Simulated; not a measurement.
Theory: DFT PBE, scalar-relativistic, plane waves, PAW. All cells share a 420 eV cutoff and Γ-centred k meshes spaced at most about 0.3 Å⁻¹ (about 0.25 or finer for metals, 2π included). Spin is collinear in cells that carry moments; the others ran without spin or lost their moments.

Each guess is relaxed in cell and atoms at zero pressure, on a coarse mesh first where it starts far from rest and then on a converged one. The steps can't lower the symmetry of the start, but it can rise. Energies are static (0 K, no zero-point motion).

Two unrelaxed guesses for YbTi3:

A.

```xyz
8
Lattice="6.0098 0.0000 0.0000 -3.0049 5.2047 0.0000 0.0000 0.0000 4.9272" Properties=species:S:1:pos:R:3 pbc="T T T"
Yb    0.0000    3.4698    3.6954
Yb    3.0049    1.7349    1.2318
Ti    0.0000    1.7660    1.2318
Ti    1.4755    4.3217    1.2318
Ti   -1.4756    4.3217    1.2318
Ti    3.0049    3.4387    3.6954
Ti    1.5294    0.8830    3.6954
Ti    4.4805    0.8830    3.6954
```

B.

```xyz
4
Lattice="0.0000 3.4721 3.4721 3.4721 0.0000 3.4721 3.4721 3.4721 0.0000" Properties=species:S:1:pos:R:3 pbc="T T T"
Yb    0.0000    0.0000    0.0000
Ti    3.4721    3.4721    3.4721
Ti    5.2082    5.2082    5.2082
Ti    1.7361    1.7361    1.7361
```

Task: Where do they end, and which end is lower?

Result: A ends lower, by 129 meV/atom. A: P6_3/mmc at 19.3 Å³/atom → P6_3/mmc (Ni3Sn (D0_19) type) at 20.2 Å³/atom; B: Fm-3m at 20.9 Å³/atom → Fm-3m (BiF3 (D0_3) type) at 20.2 Å³/atom. Counting all near atoms (those within 1.25 times the shortest distance at each site; a plus sign parts nearer from farther groups), the end of A has Yb 12, Ti 12 and the end of B has Yb 8+6, Ti 8+6. End of A. Conventional cell: a = 6.233 Å, c = 4.813 Å. Yb is surrounded by 12 Ti at 3.09–3.12 Å; Ti has 6 Ti at 2.87–2.92 Å, 4 Yb at 3.09–3.12 Å and 2 Ti at 3.36 Å. End of B. Conventional cell: a = 6.868 Å. Yb is surrounded by 8 Ti at 2.97 Å and 6 Ti at 3.43 Å; Ti on a site of symmetry m-3m has 8 Ti at 2.97 Å and 6 Yb at 3.43 Å; Ti on a site of symmetry -43m has 4 Ti at 2.97 Å, 4 Yb at 2.97 Å and 6 Ti at 3.43 Å.

Ends held by symmetry can be saddle points. Even the lowest of the cells shown lies +0.24 eV/atom against the elements. The 4f shell of Yb is treated without a Hubbard U. The magnetic state reached may not be the lowest. Some structure types and database cells were kept out of the candidates from the start, so a known form may be missing.
